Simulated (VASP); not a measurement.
Write the native input for VASP 6.6.1 that does the following.

```yaml
Task: relaxation of the atoms
Functional: PBE
Potentials_or_basis: VASP PAW PBE potentials, release 64 (Sn_d, S)
Cutoff: 520 eV
k_mesh: 2 × 2 × 1
Occupations: fermi-dirac, width 0.02 eV
Spin: no spin polarisation
Dipole_correction: no
Further_INCAR_settings: ALGO = Fast; EDIFF = 1e-06; IBRION = 2; EDIFFG = -0.08; NSW = 45
```

The structure of SnS2 lies in POSCAR:

```
SnS2
1.0
    7.4000000000      0.0000000000      0.0000000000
   -3.7000000000      6.4085880000      0.0000000000
    0.0000000000      0.0000000000     14.9000000000
Sn S
4 8
Direct
    0.0000000000      0.0000000000      0.1644295000
    0.0000000000      0.5000000000      0.1644295000
    0.5000000000      0.0000000000      0.1644295000
    0.5000000000      0.5000000000      0.1644295000
    0.3333333000      0.1666667000      0.2617450000
    0.1666667000      0.3333333000      0.0671141000
    0.3333333000      0.6666667000      0.2617450000
    0.1666667000      0.8333333000      0.0671141000
    0.8333333000      0.1666667000      0.2617450000
    0.6666667000      0.3333333000      0.0671141000
    0.8333333000      0.6666667000      0.2617450000
    0.6666667000      0.8333333000      0.0671141000
```

The cell was built by a generator and needn't be a form met in nature.

The input as run:

INCAR

```
ALGO = Fast
EDIFF = 1E-6
EDIFFG = -0.08
ENCUT = 520
GGA = PE
IBRION = 2
ISIF = 2
ISMEAR = -1
LASPH = True
LCHARG = False
LREAL = False
LWAVE = False
NELM = 100
NSW = 45
PREC = Accurate
SIGMA = 0.02
```

KPOINTS

```
k-points
0
Gamma
  2 2 1
```

Potentials or basis: VASP PAW PBE potentials, release 64 (Sn_d, S).

Command:

```console
$ cat potpaw_PBE.64/Sn_d/POTCAR potpaw_PBE.64/S/POTCAR > POTCAR
$ mpirun -np 1 vasp_std > vasp.out
```

It gave:

```
Energy gained by relaxing    : 2.1 meV/atom
Ionic steps                  : 3
Largest force after relaxing : 0.019 eV/Å
Band gap on the k mesh       : 1.62 eV
```

Caveat: the k mesh is coarse (spacing up to 0.49 Å⁻¹), so the values aren't converged; spin-orbit coupling is left out, which moves the levels of the heavy elements; without dispersion, layers of such crystals drift apart on relaxing, which shifts levels and gaps; the relaxation stopped at a loose force limit of 0.08 eV/Å, so its end isn't a converged minimum.

Wall time 5.3 min on 1 thread of AMD EPYC 9R45 (Zen 5), on a shared host, peak memory 0.7 GiB.
